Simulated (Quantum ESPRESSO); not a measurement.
Input of a Quantum ESPRESSO 7.5 run:

Contents of pw.in:

```
&CONTROL
  calculation = 'vc-relax'
  prefix = 'pwscf'
  outdir = './tmp'
  pseudo_dir = './pseudo'
  tprnfor = .true.
  tstress = .true.
  disk_io = 'low'
  nstep = 40
  forc_conv_thr = 0.0004
  etot_conv_thr = 1d-05
/
&SYSTEM
  ibrav = 0
  A = 3.63109312
  nat = 2
  ntyp = 2
  ecutwfc = 82
  nbnd = 25
  input_dft = 'rpbe'
  occupations = 'smearing'
  smearing = 'fd'
  degauss = 0.00367493
/
&ELECTRONS
  conv_thr = 4d-10
  electron_maxstep = 120
  mixing_beta = 0.5
/
&IONS
  ion_dynamics = 'bfgs'
/
&CELL
  cell_dynamics = 'bfgs'
  press = 0
  press_conv_thr = 0.3
/
ATOMIC_SPECIES
Pd   106.4200 Pd.upf
Te   127.6000 Te.upf
CELL_PARAMETERS alat
   1.0000000000    0.0000000000    0.0000000000
   0.0000000000    1.0000000000    0.0000000000
   0.0000000000    0.0000000000    1.0000000000
ATOMIC_POSITIONS alat
Pd     0.0000000000    0.0000000000    0.0000000000
Te     0.5000000000    0.5000000000    0.5000000000
K_POINTS automatic
7 7 7 0 0 0
```

Potentials or basis: unnamed-code NC SR PBE.

Launch:

```sh
$ OMP_NUM_THREADS=1 pw.x -in pw.in > pw.out
```

Q: Estimate the band gap on the k mesh.

A: None (metal or under the smearing width).

Q: What does it give for the space group after relaxing (to 0.05 Å)?

A: Pm-3m (No. 221).

Q: What does it give for the relaxed cell?

A: a = 3.479 Å, b = 3.479 Å, c = 3.479 Å, α = 90.00°, β = 90.00°, γ = 90.00°.

Final structure:
```yaml
crystal:
  lattice:
    - [3.47887, 0.00000, 0.00000]
    - [0.00000, 3.47887, 0.00000]
    - [0.00000, 0.00000, 3.47887]
  atoms:
    - { symbol: Pd, position: [0.00000, 0.00000, 0.00000] }
    - { symbol: Te, position: [0.50000, 0.50000, 0.50000] }
```

 Spin-orbit coupling is left out, which matters for the levels of Te.

Run time: the RPBE cell relaxation behind this (2 atoms in its input) took 3.5 min of wall time on one thread of Arm Neoverse V1. The host was shared with other jobs, which can slow a run.
